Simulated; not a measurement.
Crystal: Ru, fcc type, 1 atom in the cell.

Method: development build, r²SCAN, all-electron LAPW, point nucleus.

k-mesh 15×15×15 Γ-centred; Fermi–Dirac smearing of 0.1 eV; no spin polarisation.

| V (Å³/atom) | a (Å) | E − E(min) (meV/atom) | P (GPa) |
| --- | --- | --- | --- |
| 12.734 | 3.7068 | 59.18 | 24.27 |
| 13.149 | 3.7467 | 13.90 | 11.06 |
| 13.564 | 3.7857 | 0.00 | -0.01 |
| 13.979 | 3.8240 | 12.39 | -9.28 |
| 14.395 | 3.8615 | 46.78 | -17.03 |

Task: Fit a third-order Birch–Murnaghan equation of state to the energies.

Result: V₀ = 13.564 Å³/atom (a₀ = 3.786 Å), B₀ = 330 GPa, B₀′ = 4.79.

This cubic structure is a model: it isn't the usual form of the substance at ambient conditions, and such phases are metastable or hypothetical. The k-mesh is modest, so these values aren't fully converged in k.
